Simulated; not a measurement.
Input

```yaml
crystal:
  lattice:
    - [0.0, 1.8588120827, 1.8588120827]
    - [1.8588120827, 0.0, 1.8588120827]
    - [1.8588120827, 1.8588120827, 0.0]
  atoms:
    - { symbol: Fe, position: [0.0, 0.0, 0.0], spin: 2.687 }
hamiltonian:
  xc: revpbe
  pseudopotentials:
    kind: paw
    paw:
      Fe: "pseudopotentials/Fe.paw"
basis:
  ecutwfc: 420
  fft_grid_basis: typed
kpoints:
  mp_grid: { grid: [17, 17, 17], shift: [0, 0, 0] }
magnetization:
  spin_polarized: true
scf:
  occupations: { method: fermi_dirac, width: 0.05 }
  lower_state_search: "off"
output:
  stress: true
```

and its output:

```
Engine: dft, aarch64-unknown-linux-gnu
Pseudopotentials: kind: paw
Pseudopotential: Fe, paw, valence charge 16, recommended cutoff 420 eV (normal) 
Functional definition: revPBE
  parameter kappa = 1.245
  parameter beta = 0.06672455060314922
  exchange = pbe_x(kappa = kappa, mu = beta*pi^2/3)
  correlation = pbe_c(beta = beta)
Crystal: 1 atoms, lattice volume = 12.845 Å³
Basis set: ecut = 420 eV, 259 PW (Γ)
Bands: 14, of which v1, the nominal top of the filled ones, is band 8 counted from 1 (7 counted from 0)
Symmetry: 48 space group operations
Space group: Fm-3m (ITA 225), of the structure as read, at distance tolerance 2.3e-5 Å
Magnetic group: BNS 225.116 (UNI 1618), of the structure as read, at distance tolerance 2.3e-5 Å
k-points: 165 of 4913
Non-local potential: Fe, projectors of the file, l = 0: 3, l = 1: 2, l = 2: 3, l = 3: 1
PAW form: soft (Blöchl's): semilocal exchange-correlation on the pseudo side does not see the compensation charge
PAW frozen core: Fe, regenerated for the run's functional, and the local potential with it (the file was generated under x = pbe(κ = 0.804, μ = 0.2195149727645171), c = pbe(β = 0.06672455060314922))
PAW one-centre angular grid: Fe, 590 points (default); XC on 64 Gauss nodes
Initial density: superposition of atomic densities (chi_scale 0.1, normalization cell)
Starting moments: Σ|m| = 2.687 μB on 1 of 1 site
Initial wavefunctions: pseudopotential atomic-orbital guess
Functional: x = revpbe(κ = 1.245, μ = 0.2195149727645171), c = pbe(β = 0.06672455060314922)
iter 1 solved again at ethr=7.20e-4 eV; its pass at ethr=3.10e-3 eV (dr2=1.15e-1 eV) is discarded
SCF iter   1: F=—  HF=-4483.553638 eV  |F-HF|=—  |Δ(HF+E_count)|=         —  Δρ=4.36e-2 (↑1.19e-2 ↓4.36e-2)  dr2=1.15e-1  dr2_m=7.33e-2  M=2.617 μB ∫|m|=2.631 μB  β_m=1.00  ethr=7.20e-4  ⟨swp⟩=1.0  Hψ=28834  notcnv=0
SCF iter   2: F=—  HF=-4483.645592 eV  |F-HF|=—  |Δ(HF+E_count)|=   9.20e-2  Δρ=1.64e-2 (↑1.35e-2 ↓1.64e-2)  dr2=5.34e-3  dr2_m=2.18e-2  M=2.632 μB ∫|m|=2.714 μB  β_m=1.00  ethr=7.20e-4  ⟨swp⟩=2.6  Hψ=8309  notcnv=0
SCF iter   3: F=—  HF=-4483.670549 eV  |F-HF|=—  |Δ(HF+E_count)|=   2.50e-2  Δρ=8.87e-3 (↑4.62e-3 ↓8.87e-3)  dr2=5.41e-3  dr2_m=2.51e-3  M=2.643 μB ∫|m|=2.753 μB  β_m=1.00  ethr=3.34e-5  ⟨swp⟩=2.0  Hψ=9176  notcnv=0  defer=69
SCF iter   4: F=—  HF=-4483.701334 eV  |F-HF|=—  |Δ(HF+E_count)|=   3.08e-2  Δρ=3.66e-3 (↑3.66e-3 ↓1.44e-3)  dr2=4.57e-4  dr2_m=7.43e-4  M=2.653 μB ∫|m|=2.775 μB  β_m=0.30  ethr=3.34e-5  ⟨swp⟩=2.1  Hψ=8357  notcnv=0  defer=90
Mixer restart at iter 4: flushing history
spin-set hold released at iteration 4 (site moments contracting): the magnetisation degrees of freedom join the quasi-Newton model from the next iteration; the mixer history was flushed
SCF iter   5: F=—  HF=-4483.727557 eV  |F-HF|=—  |Δ(HF+E_count)|=   2.62e-2  Δρ=3.47e-3 (↑3.47e-3 ↓2.37e-3)  dr2=1.05e-4  dr2_m=9.98e-4  M=2.660 μB ∫|m|=2.785 μB  β_m=0.65  ethr=2.86e-6  ⟨swp⟩=2.2  Hψ=6813  notcnv=0  defer=90
SCF iter   6: F=—  HF=-4483.754837 eV  |F-HF|=—  |Δ(HF+E_count)|=   2.73e-2  Δρ=3.09e-3 (↑3.09e-3 ↓6.58e-4)  dr2=5.11e-4  dr2_m=3.94e-4  M=2.673 μB ∫|m|=2.813 μB  β_m=0.75  ethr=6.56e-7  ⟨swp⟩=2.7  Hψ=9631  notcnv=0  defer=93
SCF iter   7: F=—  HF=-4483.755304 eV  |F-HF|=—  |Δ(HF+E_count)|=   4.66e-4  Δρ=2.94e-3 (↑2.06e-3 ↓2.94e-3)  dr2=2.07e-3  dr2_m=2.73e-5  M=2.675 μB ∫|m|=2.816 μB  β_m=0.58  ethr=6.56e-7  ⟨swp⟩=2.0  Hψ=9272  notcnv=0  defer=117
SCF iter   8: F=—  HF=-4483.754826 eV  |F-HF|=—  |Δ(HF+E_count)|=   4.77e-4  Δρ=3.24e-4 (↑3.24e-4 ↓1.70e-4)  dr2=2.31e-6  dr2_m=7.18e-6  M=2.674 μB ∫|m|=2.817 μB  β_m=0.79  ethr=6.56e-7  ⟨swp⟩=2.0  Hψ=8789  notcnv=0  defer=117
SCF iter   9: F=—  HF=-4483.754836 eV  |F-HF|=—  |Δ(HF+E_count)|=   1.01e-5  Δρ=6.46e-5 (↑6.46e-5 ↓2.17e-5)  dr2=3.62e-7  dr2_m=1.51e-7  M=2.674 μB ∫|m|=2.818 μB  β_m=0.89  ethr=1.45e-8  ⟨swp⟩=2.1  Hψ=5461  notcnv=0  defer=117
SCF iter  10: F=-4483.754837 eV  HF=-4483.754837 eV  |F-HF|=2.57e-9  |Δ(HF+E_count)|=   1.13e-7  Δρ=7.66e-6 (↑2.32e-6 ↓7.66e-6)  dr2=4.69e-9  dr2_m=1.89e-9  M=2.674 μB ∫|m|=2.818 μB  ethr=6.25e-10  ⟨swp⟩=4.0  Hψ=12931  notcnv=0
SCF 1 converged in 10 iterations: F = -4483.754837 eV  dr2 = 4.69e-9
SCF converged after 10 iterations
Magnetization: 2.6744 μB (9.3372 up, 6.6628 down)
Absolute magnetization: 2.8180 μB (∫|ρ↑−ρ↓|, with the PAW one-centre terms)
Spin contamination: 0.0572 ħ² per cell (⟨S²⟩ above its minimum at these occupations)
Per-site moments (μB) at R_I (Å): [(2.737797170089066, 1.084362368618644)]
Free energy (F): -4483.754837 eV
Harris-Foulkes:  -4483.754837 eV  (|F-HF|=2.57e-9)
Internal energy: -4483.746446 eV  (E = F + TS)
E sigma→0 (E₀):  -4483.750641 eV
Entropy (-TS):   -0.008391 eV (-8.391 meV/atom)
Fermi energy:    16.338991 eV
--- Per-component energies (eV) ---
  E_band       = -248.588601
  E_kinetic    = 346.516089
  E_local      = -2215.109208  (includes V_loc(G=0)·N_el)
  E_nonlocal   = 221.014591
  E_hartree    = 924.867320
  E_xc         = -116.591804
  E_vxc        = -149.850159  (∫ρ·V_xc dr)
  E_paw        = -1371.288973  (= ΣΔE_a)
  E_vpaw       = -300.899637  (= ΣTr[D̂ρ^β])
  E_aug_tail   = 0.000897  (compensation charges beyond the density's cutoff)
  E_ewald      = -2273.121043
  E_core_change = -0.034316  (= ΣΔE_core)
  E_smearing   = -0.008391  (= −TS)
  E_closure    = 0.000000  (closes the sum)
  Σ components = -4483.754837   (vs F -4483.754837, Δ=0.00e0)
--- Stress (GPa, compression-positive) ---
       -5.702583      -0.000000       0.000000
       -0.000000      -5.702583       0.000000
        0.000000       0.000000      -5.702583
  P = ⅓ Tr σ = -5.7026 GPa (-57.026 kbar)
```

Run time: the revPBE equation of state behind this took 3.2 s (wall time) on 2 threads (processor not recorded). The program was a development build.
